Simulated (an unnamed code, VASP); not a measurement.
## CoH6 in VASP and in the unnamed code

```
CELL_PARAMETERS angstrom
-2.21445 2.21445 2.21445
2.21445 -2.21445 2.21445
2.21445 2.21445 -2.21445
ATOMIC_POSITIONS crystal
Co 0.00000 0.00000 0.00000
H 0.00000 0.40338 0.40338
H 0.00000 0.59662 0.59662
H 0.40338 0.00000 0.40338
H 0.59662 0.00000 0.59662
H 0.40338 0.40338 0.00000
H 0.59662 0.59662 0.00000
```

Change from the starting cell: species swapped into the RhF6 type (Im-3m, No. 229).

Alike in both runs: functional PBE; k mesh 12 × 12 × 12; occupations gaussian, width 0.1 eV; collinear spin.

The unnamed code relaxed the structure, and its values are those at the end. VASP's run is a single point on that final structure, the one shown.

```csv
,VASP,unnamed code
version,VASP 6.6.1,unnamed code
potentials or method,"VASP PAW PBE potentials, release 64 (Co, H)","scalar-relativistic, plane waves, PAW"
plane-wave cutoff (eV),520,420
valence electrons in the cell,15,23
```

```csv
,VASP,unnamed code,unnamed code less VASP
gap on the k mesh at the Fermi level (eV),none,none,-
pressure (GPa),-0.2,0.0,+0.22
rms of the force components (eV/Å),0.014,0.001,-0.0138
net moment per atom (μB),0.20,0.20,+0.002
size of the moment on the site where the two differ most (μB),1.48,1.34,-0.139
```

Site moments also hang on the region over which each program counts them. A gap of «none» marks a metal or a gap that the smearing closes. The two sets of potentials don't hold the same shells in valence.

Run times:

- unnamed code: 24 s of wall time on 1 thread of an Intel Xeon 6975P-C (Granite Rapids), started by `dft run input.yaml --threads 1 --pin off --max-ram 2048MiB --backend cpu --events-out ev --progress --plain --runs-dir out`.

Each run was timed once on a shared host, so it is rough. The unnamed code's time covers its whole relaxation, of 6 steps. The unnamed code was a development build. These times show the scale of the cost.
